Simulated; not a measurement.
Structure search: one Si2N candidate

Computed with DFT PBE, scalar-relativistic, plane waves, PAW. Cutoff 420 eV, Gaussian smearing, Γ-centred meshes. Cell and atoms relax first on a coarse mesh, the cell is then made exact in the group found at 0.06 to 0.08 Å, and last on a converged mesh; the steps can't lower the symmetry of their start. No spin polarisation.

The guess for Si2N was proposed by analogy with related compounds (R-3m, No. 166). Its size is a guess.

```
Si N
1.0
     1.52500    0.88046   10.00000
    -1.52500    0.88046   10.00000
     0.00000   -1.76092   10.00000
Si N
4 2
Direct
  0.22670 0.22670 0.22670
  0.30560 0.30560 0.30560
  0.77330 0.77330 0.77330
  0.69440 0.69440 0.69440
  0.87670 0.87670 0.87670
  0.12330 0.12330 0.12330
```

Energies over the elements count from the elements' standard structures at the same level (N₂ as a molecule), with no fitted energy shifts.

Question: Where does the relaxation end?

Answer: The symmetry stays R-3m (No. 166). The volume per atom grows by 6.3 %, from 13.4 to 14.3 Å³. The shortest distance goes from 1.83 Å (Si–N) to 1.75 Å (Si–N). The ratio c/a of the conventional cell changes by a factor of 1.29. Conventional cell: a = 2.863 Å, c = 36.192 Å. Around Si on its first site lie 3 N at 1.75 Å and 1 Si at 2.43 Å; Si on its second site has 1 Si at 2.43 Å, 3 Si at 2.62 Å and 6 Si at 2.86 Å; N has 3 Si at 1.75 Å.

```yaml
crystal:
  lattice:
    - [1.43169, 0.82659, 12.06384]
    - [-1.43169, 0.82659, 12.06384]
    - [0.00000, -1.65317, 12.06384]
  atoms:
    - { symbol: Si, position: [0.23810, 0.23810, 0.23810] }
    - { symbol: Si, position: [0.30523, 0.30523, 0.30523] }
    - { symbol: Si, position: [0.76190, 0.76190, 0.76190] }
    - { symbol: Si, position: [0.69477, 0.69477, 0.69477] }
    - { symbol: N, position: [0.88877, 0.88877, 0.88877] }
    - { symbol: N, position: [0.11123, 0.11123, 0.11123] }
```

Question: Give its energy and gap.

Answer: The formation energy is −0.19 eV/atom and the gap on the 12×12×12 mesh of the 6-atom cell is 0 eV (a metal).

The last run used Gaussian smearing of 0.10 eV. No dispersion correction is applied, so the spacing and binding between layers, chains or molecules are poorly described. Symmetry constrained the relaxation, so the result can be a saddle point. Another cell of the same search, in Pnma, lies 18 meV/atom lower, so this cell isn't the stable form at this level.

Wall time of the runs, where recorded: PBE single point (2 runs, 6 atoms), 6.3 s each; PBE cell relaxation (4 runs, 6 to 12 atoms), 10 s to 1.7 min each. They ran on one thread of AMD EPYC 9R45 (Zen 5). Launch command: `dft run input.yaml --threads 1 --pin off --max-ram 2560MiB --backend cpu --events-out ev --progress --plain --runs-dir out`. Each time covers all that its run computed. The hosts were shared, so the times are rough. The program was a development build.
